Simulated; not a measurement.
Level of theory: DFT PBE, scalar-relativistic, plane waves, PAW. All cells share a 420 eV cutoff and Γ-centred k meshes spaced at most about 0.3 Å⁻¹ (about 0.25 or finer for metals, 2π included). No spin polarisation.

Temperature and zero-point effects are left out.

Question: Order these relaxed structures of Hg3P2 by energy, lowest first, with the energy over the lowest of them.
A.

```
CELL_PARAMETERS angstrom
8.21635 0.00000 0.00000
-4.10817 7.11557 0.00000
0.00000 0.00000 5.82328
ATOMIC_POSITIONS crystal
Hg 0.50000 0.00000 0.00000
Hg 0.00000 0.50000 0.00000
Hg 0.50000 0.50000 0.00000
P 0.33333 0.66667 0.00000
P 0.66667 0.33333 0.00000
```

B.

```
CELL_PARAMETERS angstrom
3.61873 2.08927 3.59922
-3.61873 2.08927 3.59922
0.00000 -4.17855 3.59922
ATOMIC_POSITIONS crystal
Hg 0.50000 0.00000 0.00000
Hg 0.00000 0.50000 0.00000
Hg 0.00000 0.00000 0.50000
P 0.28435 0.28435 0.28435
P 0.71565 0.71565 0.71565
```

C.

```
CELL_PARAMETERS angstrom
3.86395 0.00000 0.00000
0.00000 3.86395 0.00000
0.00000 0.00000 9.17935
ATOMIC_POSITIONS crystal
Hg 0.00000 0.00000 0.16390
Hg 0.00000 0.00000 0.83610
Hg 0.50000 0.50000 0.50000
P 0.50000 0.50000 0.12056
P 0.50000 0.50000 0.87944
```

D.

```
CELL_PARAMETERS angstrom
5.06806 0.00000 0.00000
0.00000 5.06806 0.00000
0.00000 0.00000 5.06806
ATOMIC_POSITIONS crystal
Hg 0.00000 0.50000 0.50000
Hg 0.50000 0.00000 0.50000
Hg 0.50000 0.50000 0.00000
P 0.00000 0.00000 0.00000
P 0.50000 0.50000 0.50000
```

E.

```
CELL_PARAMETERS angstrom
4.36912 0.00000 0.00000
0.00000 5.59939 0.00000
0.00000 0.00000 6.34682
ATOMIC_POSITIONS crystal
Hg 0.00000 0.00000 0.50000
Hg 0.00000 0.50000 0.00000
Hg 0.00000 0.00000 0.00000
P 0.50000 0.50000 0.50000
P 0.00000 0.50000 0.50000
```

Answer: B (0 meV/atom), C (144 meV/atom), A (296 meV/atom), E (327 meV/atom), D (604 meV/atom). Forms: B R-3m; C P4/mmm; A P6/mmm; E Pmmm; D Pm-3m. Counting P atoms around Hg (those within 1.25 times the shortest such distance or 1.15 times the sum of covalent radii; a plus sign parts nearer from farther groups; the shortest distance is added where it exceeds 1.18 times the sum of covalent radii; a slash parts the counts of unlike sites): B has Hg 2; C has Hg 2 from 3.5 Å/4; A has Hg 2; E has Hg 2/2+4 from 3.2 Å/4+8 from 4.2 Å; D has Hg 2. C holds P–P pairs (shortest 2.21 Å); E holds P–P chains (shortest 2.18 Å) (bonds between like non-metal atoms; other contacts aren't counted). All come from invented guesses. Shaken at random and relaxed again, B came back. Even the lowest of the cells shown lies +0.08 eV/atom against the elements.

No dispersion correction is applied, so the spacing and binding between layers, chains or molecules are poorly described (R-3m, P4/mmm, P6/mmm), and this can change margins and order among such cells. These runs have no spin–orbit coupling, which can matter for Hg. Cells without such a test can be saddle points. Some types were kept out of the candidates beforehand, so the set may lack a known form.
